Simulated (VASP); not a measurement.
## AlGaN₂ (distorted ordered alloy on zincblende lattice), LDA single-point calculation: the unnamed code's output and VASP's

```
Al Ga N
1.0
     1.58050    0.85560    5.21610
    -1.46690    0.85540    5.18130
     0.05670   -1.72230    5.20070
Al Ga N
1 1 2
Direct
  0.99440 0.97810 0.06330
  0.53180 0.49930 0.45620
  0.42140 0.38490 0.32010
  0.85920 0.88240 0.87430
```

The unnamed code printed

```
SCF 1 converged in 7 iterations: F = -4970.314942 eV  dr2 = 1.99e-9
  greatest PAW one-centre occupation: 0.996 electrons in one spin orbital (limit 2), on the Ga atom at site 1 (counted from 0), in its partial waves of l = 2
SCF converged after 7 iterations
Free energy (F): -4970.314942 eV
Harris-Foulkes:  -4970.314942 eV  (|F-HF|=1.36e-9)
Internal energy: -4970.314942 eV  (E = F + TS)
E sigma→0 (E₀):  -4970.314942 eV
Fermi energy:    11.094979 eV
--- Per-component energies (eV) ---
  E_band       = 15.571539
  E_kinetic    = 413.964206
  E_local      = -2621.865474  (includes V_loc(G=0)·N_el)
  E_nonlocal   = 536.989476
  E_hartree    = 1197.928105
  E_xc         = -231.173770
  E_vxc        = -245.194558  (∫ρ·V_xc dr)
  E_paw        = -2596.842732  (= ΣΔE_a)
  E_vpaw       = -464.177817  (= ΣTr[D̂ρ^β])
  E_aug_tail   = 0.000071  (compensation charges beyond the density's cutoff)
  E_ewald      = -1671.259110
  E_core_change = 1.944285  (= ΣΔE_core)
  E_smearing   = -0.000000  (= −TS)
  E_closure    = -0.000000  (closes the sum)
  Σ components = -4970.314942   (vs F -4970.314942, Δ=0.00e0)
--- Forces (eV/Å), atoms counted from 1 ---
  atom   1  Al     1.80074223     3.71122786    -4.49422391
  atom   2  Ga    -0.79431339    -2.76334259     1.61720187
  atom   3  N     -1.91622087    -3.58204056     0.50188999
  atom   4  N      0.90978842     2.63415002     2.37515899
  max |Σ_I F_I| component: 2.69e-5 eV/Å
--- Stress (GPa, compression-positive) ---
       38.195763       1.206966      -4.112769
        1.206965      28.458796       3.888822
       -4.112769       3.888822       3.127806
  P = ⅓ Tr σ = 23.2608 GPa (232.608 kbar)
--- Band table (eV; the first three rows and the last of 260) ---
  k-point 0: bands = ["-7.2276", "-5.7133", "-3.9680", "-3.8975", "-3.5948", "-3.5773", "-2.8995", "1.9865", "6.6467", "7.9261", "9.1386", "9.6765", "10.1080", "12.1806", "15.7097", "18.1487", "19.9746", "20.0510"]
  k-point 1: bands = ["-7.0127", "-5.6278", "-3.9531", "-3.8534", "-3.6124", "-3.5983", "-2.7840", "2.2841", "6.4846", "6.9808", "8.5087", "9.0477", "9.7135", "13.0729", "16.4454", "17.4435", "19.6085", "20.4239"]
  k-point 2: bands = ["-6.4451", "-5.4632", "-3.8567", "-3.7590", "-3.6472", "-3.5891", "-2.4670", "3.0879", "5.1831", "6.1442", "6.4551", "8.5736", "8.9692", "14.2574", "15.7856", "17.9979", "18.8859", "19.9680"]
  k-point 259: bands = ["-6.8729", "-6.0468", "-3.9670", "-3.8961", "-3.5949", "-3.5787", "-3.4340", "4.2083", "6.0907", "6.6544", "7.9826", "9.6242", "10.0601", "14.5053", "14.9918", "18.1581", "19.3909", "20.5471"]
```

Datasets and cutoffs are each program's own. VASP's cell holds 26 valence electrons and the unnamed code's 26. LDA means the Perdew–Zunger form with relativistic exchange in VASP and the Perdew–Wang form in the unnamed code. The unnamed code's stress includes a Pulay correction; VASP's doesn't.

Question: What does VASP give for the same cell and level of theory?

Answer: gap between bands v and c on the k mesh 1.92 eV; least direct gap on the k mesh 2.07 eV; pressure 24.6 GPa; largest force 6.22 eV/Å.

From OUTCAR

```
k-points           NKPTS =    260   k-points in BZ     NKDIM =    260   number of bands    NBANDS=     21

   NELECT =      26.0000    total number of electrons

   dimension x,y,z NGX =    42 NGY =   42 NGZ =   42
   dimension x,y,z NGXF=    84 NGYF=   84 NGZF=   84

  energy-cutoff  :      520.00
  volume of cell :       40.84
      direct lattice vectors                 reciprocal lattice vectors
     1.580500000  0.855600000  5.216100000     0.327442961  0.193998218  0.060675893
    -1.466900000  0.855400000  5.181300000    -0.328936049  0.194029241  0.067842259
     0.056700000 -1.722300000  5.200700000    -0.000703535 -0.387878135  0.063837056

 k-points in reciprocal lattice and weights: KPOINTS created by Atomic Simulation Env
   0.00000000  0.00000000  0.00000000       0.002
   0.12500000  0.00000000  0.00000000       0.004
   0.25000000  0.00000000  0.00000000       0.004
   0.37500000 -0.00000000  0.00000000       0.004
   0.50000000  0.00000000  0.00000000       0.002
   0.00000000  0.12500000  0.00000000       0.004
   0.12500000  0.12500000  0.00000000       0.004
   0.25000000  0.12500000  0.00000000       0.004
   ...

 E-fermi :   7.6844

 k-point     1 :       0.0000    0.0000    0.0000
  band No.  band energies     occupation
      1     -10.1051      2.00000
      2      -8.5604      2.00000
      3      -6.7821      2.00000
      4      -6.7141      2.00000
      5      -6.4061      2.00000
      6      -6.3868      2.00000
      7      -5.7269      2.00000
      8      -0.9013      2.00000
      9       3.7872      2.00000
     10       5.0551      2.00000
     11       6.2661      2.00000
     12       6.8145      2.00000
     13       7.2424      2.00000
     14       9.3173      0.00000
     15      12.8498      0.00000
     16      15.2736      0.00000
     17      17.1060      0.00000
     18      17.1716      0.00000
     19      17.4526      0.00000
     20      18.0318      0.00000
     21      19.2321      0.00000

 k-point     2 :       0.1250    0.0000    0.0000
  band No.  band energies     occupation
      1      -9.8999      2.00000
      2      -8.4881      2.00000
      3      -6.7510      2.00000
      4      -6.6859      2.00000
      5      -6.4435      2.00000
      6      -6.3857      2.00000
      7      -5.6177      2.00000
      8      -0.6160      2.00000
      9       3.1325      2.00000
     10       4.7712      2.00000
     11       6.0023      2.00000
     12       6.1411      2.00000
     13       6.5763      2.00000
     14      10.1423      0.00000
     15      13.6482      0.00000
     16      14.2497      0.00000
     17      16.5362      0.00000
     18      17.3030      0.00000
     19      17.7612      0.00000
     20      18.5228      0.00000
     21      19.3788      0.00000

 k-point     3 :       0.2500    0.0000    0.0000
  band No.  band energies     occupation
      1      -9.3550      2.00000
      2      -8.3475      2.00000
      3      -6.6870      2.00000
      4      -6.5924      2.00000
      5      -6.4699      2.00000
      6      -6.3671      2.00000
      7      -5.3205      2.00000
      8       0.1624      2.00000
      9       1.6574      2.00000
     10       3.8271      2.00000
     11       4.3845      2.00000
     12       5.7227      2.00000
     13       6.0144      2.00000
     14      11.3431      0.00000
     15      12.6591      0.00000
     16      14.8250      0.00000
     17      15.7978      0.00000
     18      16.9715      0.00000
     19      17.7440      0.00000
     20      19.4218      0.00000
     21      19.5913      0.00000

 k-point     4 :       0.3750   -0.0000    0.0000
  band No.  band energies     occupation
      1      -8.7218      2.00000
      2      -8.2640      2.00000
      3      -6.6486      2.00000
      4      -6.6161      2.00000
      5      -6.3241      2.00000
      6      -6.2057      2.00000
      7      -4.9304      2.00000
      8       0.1315      2.00000
      9       1.2865      2.00000
     10       2.0748      2.00000
     11       4.0233      2.00000
     12       4.9600      2.00000
     13       5.4980      2.00000
     14      11.4193      0.00000
     15      12.2401      0.00000
     16      14.5355      0.00000
     17      15.5620      0.00000
     18      16.5061      0.00000
     19      17.5902      0.00000
     20      19.6489      0.00000
     21      20.1123      0.00000

 ...

  Total       10.2396567      7.5832353      0.9915584      0.3120069      0.9772280     -1.0604941
  in kB      401.7179596    297.5023394     38.9004065     12.2405234     38.3382039    -41.6048652
  external PRESSURE =     246.0402351 kB  Pullay stress =       0.0000000 kB

 POSITION                                       TOTAL-FORCE (eV/Angst)
 -----------------------------------------------------------------------------------
      0.14046      1.57845     10.58392         1.848362      3.788768     -4.578522
      0.13395      0.09640      7.73350        -0.808574     -2.804633      1.622267
      0.11956      0.13849      5.85709        -1.963784     -3.656941      0.505593
      0.11315     -0.01587     13.60062         0.923995      2.672806      2.450662
 -----------------------------------------------------------------------------------
    total drift:                                0.000140      0.000209     -0.000307

  FREE ENERGIE OF THE ION-ELECTRON SYSTEM (eV)
  ---------------------------------------------------
  free  energy   TOTEN  =       -28.6945392069 eV

  energy  without entropy=      -28.6945392069  energy(sigma->0) =      -28.69453921
```

Timing: the LDA single point behind this (4 atoms in its input) needed 9.7 min (wall time) on one MPI rank of Intel Xeon Platinum 8488C. Launch command: `mpirun -np 1 vasp_std`. The host was shared with other jobs, which can slow a run.
